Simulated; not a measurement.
Computed with an electronic-structure code, DFT PBE, scalar-relativistic, plane waves, PAW. Cutoff 420 eV, Γ-centred meshes of about 0.25 Å⁻¹ or finer for metals and 0.3 Å⁻¹ for insulators (2π included), Gaussian smearing. No spin polarisation.

Temperature and zero-point effects are left out.

Two forms of Mg4CdS3 were relaxed alike.

A.

```cif
data_structure
_symmetry_space_group_name_H-M 'Cmmm'
_symmetry_Int_Tables_number 65
_cell_length_a 7.8030
_cell_length_b 11.0591
_cell_length_c 3.6845
_cell_angle_alpha 90.000
_cell_angle_beta 90.000
_cell_angle_gamma 90.000
_cell_volume 317.95
loop_
_atom_site_label
_atom_site_type_symbol
_atom_site_symmetry_multiplicity
_atom_site_Wyckoff_symbol
_atom_site_fract_x
_atom_site_fract_y
_atom_site_fract_z
_atom_site_occupancy
Mg1 Mg 4 i 0.50000 0.23790 0.00000 1
Mg2 Mg 4 h 0.27021 0.00000 0.50000 1
Cd1 Cd 2 a 0.00000 0.00000 0.00000 1
S1 S 2 b 0.50000 0.00000 0.00000 1
S2 S 4 f 0.25000 0.75000 0.50000 1
```

B.

```cif
data_structure
_symmetry_space_group_name_H-M 'Pmm2'
_symmetry_Int_Tables_number 25
_cell_length_a 3.6070
_cell_length_b 3.6099
_cell_length_c 14.2060
_cell_angle_alpha 90.000
_cell_angle_beta 90.000
_cell_angle_gamma 90.000
_cell_volume 184.97
loop_
_atom_site_label
_atom_site_type_symbol
_atom_site_symmetry_multiplicity
_atom_site_Wyckoff_symbol
_atom_site_fract_x
_atom_site_fract_y
_atom_site_fract_z
_atom_site_occupancy
Mg1 Mg 1 a 0.00000 0.00000 0.66905 1
Mg2 Mg 1 c 0.50000 0.00000 0.15545 1
Mg3 Mg 1 d 0.50000 0.50000 0.82427 1
Mg4 Mg 1 b 0.00000 0.50000 0.31730 1
Cd1 Cd 1 a 0.00000 0.00000 0.91341 1
S1 S 1 c 0.50000 0.00000 0.33777 1
S2 S 1 d 0.50000 0.50000 0.64548 1
S3 S 1 b 0.00000 0.50000 0.13727 1
```

Question: Which form is favoured at zero pressure, and by what margin per atom?

Answer: B is lower, by 24 meV/atom. A has space group Cmmm (No. 65), 19.9 Å³/atom and no gap on its mesh; B has space group Pmm2 (No. 25), 23.1 Å³/atom and no gap. Counting S atoms around Cd and Mg (those within 1.25 times the shortest such distance or 1.15 times the sum of covalent radii; the shortest distance is added where it is long for a bond; a slash parts the counts of unlike sites), A has Mg 4/5, Cd 10 from 3.9 Å and B has Mg 1/4/5, Cd 2 from 3.7 Å. Both come from trial cells of a structure search, whose lowest cell (P-3m1, 19.8 Å³/atom) lies 141 meV/atom below the lower of the two.

For metals, differences of a few meV/atom aren't resolved. No dispersion correction is applied, so the spacing and binding between layers, chains or molecules are poorly described (Pmm2), and this can change margins and order among such cells. Cells relaxed within their symmetry can be saddle points. Some types were kept out of the candidates beforehand, so the set may lack a known form.

Timing: 3 of the runs behind this (PBE cell relaxation; inputs of 8 atoms) took 2.1 to 16 min of wall time each, on one thread of Arm Neoverse V2. Launch command: `dft run input.yaml --threads 1 --pin off --max-ram 2560MiB --backend cpu --events-out ev --progress --plain --runs-dir out`. The hosts were shared, so the times are rough. The program was a development build.
